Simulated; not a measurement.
Input file of a DFT run on SrAl4 with the program:

```yaml
crystal:
  lattice:
    - [-2.2807564284, 2.2807564284, 5.5886084668]
    - [2.2807564284, -2.2807564284, 5.5886084668]
    - [2.2807564284, 2.2807564284, -5.5886084668]
  atoms:
    - { symbol: Sr, position: [0.0, 0.0, 0.0] }
    - { symbol: Al, position: [0.75, 0.25, 0.5] }
    - { symbol: Al, position: [0.25, 0.75, 0.5] }
    - { symbol: Al, position: [0.38, 0.38, 0.0] }
    - { symbol: Al, position: [0.62, 0.62, 0.0] }
basis:
  ecutwfc: 420
  ecutrho_ratio: 4
kpoints:
  mp_grid: { grid: [10, 10, 10] }
hamiltonian:
  xc: pbesol
scf:
  occupations: { method: gaussian, width: 0.05 }
output:
  forces: true
  stress: true
  eigenvalues: true
relax:
  f_tol: 0.01
  max_steps: 60
  cell: { stress_tol: 0.04 }
```

Launched as:
```sh
dft run input.yaml --threads 4 --pin off --max-ram 7168MiB --backend cpu --events-out ev --progress --plain --runs-dir out
```

The compound is reported in the structure type of the start.

What the program printed, in part:

```
Pseudopotentials: kind: paw
Pseudopotential: Sr, paw, valence charge 10, recommended cutoff 420 eV (normal), Sr.paw
Pseudopotential: Al, paw, valence charge 3, recommended cutoff 420 eV (normal), Al.paw
Crystal: 5 atoms, lattice volume = 116.284 Å³
Basis set: ecut = 420 eV, 2299 PW (Γ), FFT grids on a1+a3, a2+a3, a3, exchange–correlation on 64×64×90 points (8 copies of the dense FFT grid, shifted against one another)
Bands: 16, of which v1, the nominal top of the filled ones, is band 11 counted from 1 (10 counted from 0)
Symmetry: 16 space group operations
Space group: I4/mmm (ITA 139), of the structure as read, at distance tolerance 4.9e-5 Å
k-points: 102 of 1000
Initial density: superposition of atomic densities (neutral atoms: chi_scale 0, normalization atom), corrected by the library's trained network
Initial wavefunctions: pseudopotential atomic-orbital guess
Functional: x = pbesol(κ = 0.804, μ = 0.12346), c = pbesol(β = 0.046)
```

```
SCF iter   1: F=—  HF=-5591.379642 eV  |F-HF|=—  |Δ(HF+E_count)|=         —  Δρ=1.70e-3  dr2=9.42e-3  ethr=1.77e-3  ⟨swp⟩=8.7  Hψ=12700  notcnv=0
SCF iter   2: F=—  HF=-5591.378652 eV  |F-HF|=—  |Δ(HF+E_count)|=   9.90e-4  Δρ=1.08e-3  dr2=5.19e-3  ethr=4.28e-5  ⟨swp⟩=2.3  Hψ=3285  notcnv=0  defer=11
SCF iter   3: F=—  HF=-5591.377483 eV  |F-HF|=—  |Δ(HF+E_count)|=   1.17e-3  Δρ=2.98e-4  dr2=1.53e-4  ethr=2.36e-5  ⟨swp⟩=2.0  Hψ=2170  notcnv=0  defer=12
SCF iter   4: F=—  HF=-5591.377449 eV  |F-HF|=—  |Δ(HF+E_count)|=   3.41e-5  Δρ=1.29e-4  dr2=2.05e-5  ethr=6.94e-7  ⟨swp⟩=2.5  Hψ=2208  notcnv=0  defer=11
SCF iter   5: F=—  HF=-5591.377465 eV  |F-HF|=—  |Δ(HF+E_count)|=   1.63e-5  Δρ=1.87e-5  dr2=7.11e-7  ethr=9.31e-8  ⟨swp⟩=2.7  Hψ=2575  notcnv=0  defer=11
SCF iter   6: F=-5591.377465 eV  HF=-5591.377465 eV  |F-HF|=1.80e-8  |Δ(HF+E_count)|=   3.08e-8  Δρ=4.80e-6  dr2=3.87e-8  ethr=4.55e-10  ⟨swp⟩=9.3  Hψ=9316  notcnv=0
SCF 1 converged in 6 iterations: F = -5591.377465 eV  dr2 = 3.87e-8
relax step   1: F+E_penalty+E_count = -5591.37746522 eV  Δ(F+E_penalty+E_count) = +0.000e0 eV  max|allowed force component| = 3.420e-1 eV/Å  Δτ_max = 0.0000 Å  P = -2.969 GPa  Ω = 116.284 Å³  (6 SCF iters, dr2 threshold 1.00e-7 eV, accepted)
SCF iter   1: F=—  HF=-5591.489064 eV  |F-HF|=—  |Δ(HF+E_count)|=         —  Δρ=3.09e-3  dr2=3.96e-2  ethr=1.78e-4  ⟨swp⟩=1.6  Hψ=13570  notcnv=0
SCF iter   2: F=—  HF=-5591.482246 eV  |F-HF|=—  |Δ(HF+E_count)|=   6.82e-3  Δρ=1.89e-3  dr2=1.44e-2  ethr=1.78e-4  ⟨swp⟩=1.0  Hψ=1635  notcnv=0
...
SCF 2 converged in 6 iterations: F = -5591.478361 eV  dr2 = 7.11e-8
SCF 3 converged in 5 iterations: F = -5591.483132 eV  dr2 = 2.57e-8
SCF 4 converged in 4 iterations: F = -5591.483399 eV  dr2 = 3.08e-8
...
SCF iter   3: F=—  HF=-5591.482461 eV  |F-HF|=—  |Δ(HF+E_count)|=   1.70e-7  Δρ=1.09e-6  dr2=8.82e-10  ethr=1.98e-10  ⟨swp⟩=2.1  Hψ=2381  notcnv=0
SCF iter   4: F=—  HF=-5591.482461 eV  |F-HF|=—  |Δ(HF+E_count)|=  6.18e-11  Δρ=4.83e-7  dr2=2.09e-10  ethr=4.01e-12  ⟨swp⟩=1.9  Hψ=2296  notcnv=0
SCF iter   5: F=-5591.482461 eV  HF=-5591.482461 eV  |F-HF|=0.00e0  |Δ(HF+E_count)|=  3.00e-11  Δρ=6.43e-8  dr2=5.36e-12  ethr=1.00e-12  ⟨swp⟩=3.4  Hψ=7510  notcnv=0
SCF 5 converged in 5 iterations: F = -5591.482461 eV  dr2 = 5.36e-12
```

```
SCF converged after 5 iterations
Free energy (F): -5591.482461 eV
E sigma→0 (E₀):  -5591.481553 eV
Entropy (-TS):   -0.001817 eV (-0.363 meV/atom)
Fermi energy:    7.226062 eV
--- Per-component energies (eV) ---
  E_band       = -70.288926
  E_kinetic    = 333.993334
  E_local      = -701.634305  (includes V_loc(G=0)·N_el)
  E_nonlocal   = 245.703791
  E_hartree    = 191.974028
  E_xc         = -327.392472
  E_vxc        = -275.744342  (∫ρ·V_xc dr)
  E_paw        = -4463.956495  (= ΣΔE_a)
  E_vpaw       = -56.555418  (= ΣTr[D̂ρ^β])
  E_aug_tail   = -0.000012  (compensation charges beyond the density's cutoff)
  E_ewald      = -870.379416
  E_core_change = 0.210904  (= ΣΔE_core)
  E_smearing   = -0.001817  (= −TS)
--- Forces (eV/Å), atoms counted from 1 ---
  atom   1  Sr     0.00000000     0.00000000     0.00000000
  atom   2  Al     0.00000000     0.00000000     0.00000000
  atom   3  Al     0.00000000     0.00000000     0.00000000
  atom   4  Al     0.00000000     0.00000000     0.00114908
  atom   5  Al     0.00000000     0.00000000    -0.00114908
--- Stress (GPa, compression-positive) ---
       -0.028982       0.000000       0.000000
        0.000000      -0.028982       0.000000
        0.000000       0.000000      -0.017732
  P = ⅓ Tr σ = -0.0252 GPa (-0.252 kbar)
--- Band table (eV; the first three rows and the last of 102) ---
  k-point 0: bands = ["-28.1339", "-10.2670", "-10.1815", "-10.1815", "-2.1543", "2.6227", "2.8255", "4.9517", "4.9517", "5.8951", "6.8689", "7.6527", "7.6527", "7.6925", "10.3830", "10.5574"]
  k-point 1: bands = ["-28.1332", "-10.2643", "-10.1930", "-10.1903", "-1.9956", "2.5603", "2.9434", "4.0397", "4.8191", "6.2822", "6.8659", "7.0759", "8.1754", "8.4911", "10.2040", "11.1404"]
  k-point 2: bands = ["-28.1313", "-10.2576", "-10.2204", "-10.2133", "-1.5337", "2.3896", "3.0474", "3.1557", "4.6928", "5.6536", "5.7455", "8.7898", "8.8696", "9.2963", "9.8407", "10.4973"]
  k-point 101: bands = ["-28.1338", "-10.2816", "-10.1823", "-10.1823", "-1.5227", "0.1543", "4.9844", "4.9844", "5.1792", "6.6138", "6.8135", "8.2558", "8.2558", "8.9907", "9.3481", "10.0661"]
--- Relaxed structure (4 steps of the walk, 4 accepted, 1 SCFs on fresh bases) ---
  F+E_penalty+E_count = -5591.48246139 eV   max|allowed force component| = 1.149e-3 eV/Å   (the final SCF, on the basis selected at the relaxed cell)
  cell:  # Å, volume = 108.8658 Å³
    - [-2.20562, 2.20562, 5.59460]
    - [2.20562, -2.20562, 5.59460]
    - [2.20562, 2.20562, -5.59460]
  atoms:
    - { symbol: Sr, position: [0.00000, 0.00000, 0.00000] }
    - { symbol: Al, position: [0.75, 0.25, 0.5] }
    - { symbol: Al, position: [0.25, 0.75, 0.5] }
    - { symbol: Al, position: [0.38435, 0.38435, 0.00000] }
    - { symbol: Al, position: [0.61565, 0.61565, 0.00000] }
```

In short (PBEsol): final volume 21.77 Å³/atom, energy lowered by 21.0 meV/atom, pressure 0.0 GPa, gap on the mesh zero (metallic).

It ran for 11 s on 4 threads of Arm Neoverse V2, on a shared host, peak memory 0.51 GiB.
